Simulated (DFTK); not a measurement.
# TePt (F-43m) in DFTK: reference runs

Reference runs on TePt: the cell as given.

Everything below comes from runs of DFTK 0.8.2. Logs are shortened: lines on timing, memory, paths and dates and some standing lists are left out, and cuts for length are marked.

## 1. The crystal as given

Symmetry: F-43m, No. 216, cubic system. The conventional cell has a = 6.490 Å, b = 6.490 Å, c = 6.490 Å, α = 90.00°, β = 90.00°, γ = 90.00°. Pt (site symmetry -43m) has 4 Te at 2.81 Å as nearest neighbours. Around Te (site symmetry -43m) lie 4 Pt at 2.81 Å.

Measurements of this composition are mostly on another form, of space group No. 166.

## 2. Single point, PBE

run.jl

```julia
using DFTK
using PseudoPotentialData
using Unitful, UnitfulAtomic
using LinearAlgebra, Printf
include("save.jl")
disable_threading()

# lattice vectors are the columns
lattice = austrip(1u"Å") * [           0.0     3.24504255     3.24504255;
               3.24504255            0.0     3.24504255;
               3.24504255     3.24504255            0.0]
symbols   = [:Pt, :Te]
positions = [[0.0, 0.0, 0.0],
             [0.25, 0.25, 0.25]]
pseudopotentials = PseudoFamily("dojo.nc.sr.pbe.v0_4_1.standard.upf")
elements = Dict(s => ElementPsp(s, pseudopotentials) for s in unique(symbols))
atoms    = [elements[s] for s in symbols]

build_model(lattice, positions; symmetries=true) =
    model_DFT(lattice, atoms, positions;
              functionals=PBE(),
              temperature=austrip(0.05u"eV"),
              smearing=Smearing.FermiDirac(),
              symmetries)
Ecut  = 42.0  # hartree
kgrid = [7, 7, 7]
tol   = 1e-6
to_GPa = ustrip(uconvert(u"GPa", 1u"hartree/bohr^3"))

model = build_model(lattice, positions)
basis = PlaneWaveBasis(model; Ecut, kgrid)
display(basis)
scfres = self_consistent_field(basis;
                               tol,
                               nbandsalg=AdaptiveBands(model; n_bands_converge=22))
display(scfres.energies)
@printf "Fermi level: %.6f eV\n" ustrip(auconvert(u"eV", something(scfres.εF, NaN)))
forces = compute_forces_cart(scfres)
println("Forces (eV/Å)")
for (s, f) in zip(symbols, forces)
    @printf "%-3s %12.6f %12.6f %12.6f\n" s ustrip.(auconvert.(u"eV/Å", f))...
end
stress = compute_stresses_cart(scfres)
println("Stress (GPa)")
display(round.(stress * to_GPa; digits=4))
println("Levels at the first k-point (eV): ", round.(ustrip.(auconvert.(u"eV", scfres.eigenvalues[1][1:scfres.n_bands_converge])); digits=4))
save_scf!(scfres; forces, stress)
```

Potentials or basis: dojo.nc.sr.pbe.v0_4_1.standard.upf (PBE).

Started as:

```bash
julia --threads=1 run.jl  # save.jl only writes the numbers to a file and isn't shown; printed stress counts tension as positive; times include loading and compiling
```

Standard output:

```text
PlaneWaveBasis discretization:

    Ecut                 : 42.0 Ha
    fft_size             : (54, 54, 54), 157464 total points
    kgrid                : MonkhorstPack([7, 7, 7])
    num.   red. kpoints  : 343
    num. irred. kpoints  : 30

    Discretized Model(gga_x_pbe+gga_c_pbe, 3D):
        lattice (in Bohr)    : [0         , 6.13224   , 6.13224   ]
                               [6.13224   , 0         , 6.13224   ]
                               [6.13224   , 6.13224   , 0         ]
        unit cell volume     : 461.2 Bohr³

        atoms                : PtTe
        pseudopot. family    : PseudoFamily("dojo.nc.sr.pbe.v0_4_1.standard.upf")

        num. electrons       : 34
        spin polarization    : none
        temperature          : 0.0018375 Ha
        smearing             : DFTK.Smearing.FermiDirac()

        terms                : Kinetic()
                               AtomicLocal()
                               AtomicNonlocal()
                               Ewald(nothing)
                               PspCorrection()
                               Hartree()
                               Xc(gga_x_pbe, gga_c_pbe)
                               Entropy()
n     Energy            log10(ΔE)   log10(Δρ)   Diag   Δtime
---   ---------------   ---------   ---------   ----   ------
  1   -235.4190890093                   -0.92    4.6    19.7s
  2   -235.4313952345       -1.91       -1.20    1.0    8.40s
  3   -235.4367912776       -2.27       -1.89    2.2    10.8s
  4   -235.4368610602       -4.16       -2.22    1.1    8.70s
  5   -235.4368872218       -4.58       -2.97    2.0    10.2s
  6   -235.4368885784       -5.87       -3.38    2.2    10.8s
  7   -235.4368886185       -7.40       -3.74    1.4    9.57s
  8   -235.4368886493       -7.51       -4.45    1.9    9.78s
  9   -235.4368886518       -8.61       -4.97    2.5    12.7s
 10   -235.4368886518      -10.29       -5.41    1.9    9.90s
 11   -235.4368886519      -10.66       -5.97    2.0    10.7s
 12   -235.4368886519      -11.75       -6.39    2.1    11.0s
Energy breakdown (in Ha):
    Kinetic             94.2618896
    AtomicLocal         -204.5746654
    AtomicNonlocal      -21.6542476
    Ewald               -127.2428291
    PspCorrection       4.6640377
    Hartree             67.4036520
    Xc                  -48.2940961
    Entropy             -0.0006298

    total               -235.436888651863
Fermi level: 4.202767 eV
Forces (eV/Å)
Pt      0.000000     0.000000     0.000000
Te      0.000000     0.000000     0.000000
Stress (GPa)
3×3 StaticArraysCore.SMatrix{3, 3, Float64, 9} with indices SOneTo(3)×SOneTo(3):
 10.3396   0.0      0.0
  0.0     10.3396   0.0
  0.0      0.0     10.3396
Levels at the first k-point (eV): [-93.4698, -47.6246, -47.6246, -47.6246, -32.9995, -32.9995, -32.9995, -32.9967, -32.9967, -7.4415, 0.4728, 0.4728, 0.4728, 2.1819, 2.1819, 5.0826, 5.9496, 5.9496, 5.9496, 9.7397, 9.7397, 9.7397]
```

Wall time 4.8 min (1 thread of AMD EPYC 7R43 (Zen 3), shared host); peak memory 2.2 GiB.

Results:

```yaml
Free_energy: -6406.5641 eV
Pressure: -10.3 GPa
Band_gap_on_the_k_mesh: none (metal or under the smearing width)
```

Levels at points of the mesh, in eV from the Fermi level:
| k point | band 13 | band 14 | band 15 | band 16 | band 17 | band 18 | band 19 | band 20 | band 21 | band 22 |
| --- | --- | --- | --- | --- | --- | --- | --- | --- | --- | --- |
| (0.00, 0.00, 0.00) | -3.73 | -2.02 | -2.02 | 0.88 | 1.75 | 1.75 | 1.75 | 5.54 | 5.54 | 5.54 |

Spin-orbit coupling is left out, which matters for the levels of Pt, Te.
